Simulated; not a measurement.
Consider a crystal of Zn2Cd4Hg in space group P6/mmm (No. 191), with Zn on 2c; Cd on 3g and 1b; Hg on 1a.

All numbers below come from DFT PBE, scalar-relativistic, plane waves, PAW. Cutoff 420 eV, Γ-centred mesh, Gaussian smearing, no spin polarisation.

Energies over the elements count from the elements' standard structures at the same level, with no fitted energy shifts. The references include crystalline Hg.

Question: Give the relaxed lattice parameters and positions.

Answer:

Space group P6/mmm (No. 191). a = 5.890 Å, b = 5.890 Å, c = 5.608 Å, α = 90.00°, β = 90.00°, γ = 120.00°
```
atom  site  symmetry       x       y       z
  Zn    2c      -6m2  0.3333  0.6667  0.0000
  Cd    3g       mmm  0.5000  0.0000  0.5000
  Cd    1b     6/mmm  0.0000  0.0000  0.5000
  Hg    1a     6/mmm  0.0000  0.0000  0.0000
```

Around Zn lie 6 Cd at 3.28 Å, 3 Hg at 3.40 Å and 3 Zn at 3.40 Å; Cd on a site of symmetry mmm is surrounded by 6 Cd at 2.94 Å and 4 Zn at 3.28 Å; Cd on a site of symmetry 6/mmm has 2 Hg at 2.80 Å and 6 Cd at 2.94 Å; around Hg lie 2 Cd at 2.80 Å and 6 Zn at 3.40 Å. Another local minimum with the same sites may exist.

Question: Where does its energy lie, and is it a metal?

Answer: The energy over the elements is +0.17 eV/atom. The gap on the 6×6×8 mesh of the 7-atom cell is 0 eV (a metal). It can't be a ground state, since the elements alone are lower.

The last run used Gaussian smearing of 0.10 eV. These runs have no spin–orbit coupling, which can matter for Hg. A structure relaxed within its symmetry needn't be a true minimum.

Wall times with 7 atoms in the input, where recorded: PBE single point, 8.3 s; PBE cell relaxation (3 runs), 33 s to 2.6 min each. They ran on one thread of Intel Xeon at 2.6 GHz (Ice Lake). Launch command: `dft run input.yaml --threads 1 --pin off --max-ram 2560MiB --backend cpu --events-out ev --progress --plain --runs-dir out`. The times give a sense of scale, and aren't a controlled comparison. The hosts were shared, and the program was a development build.
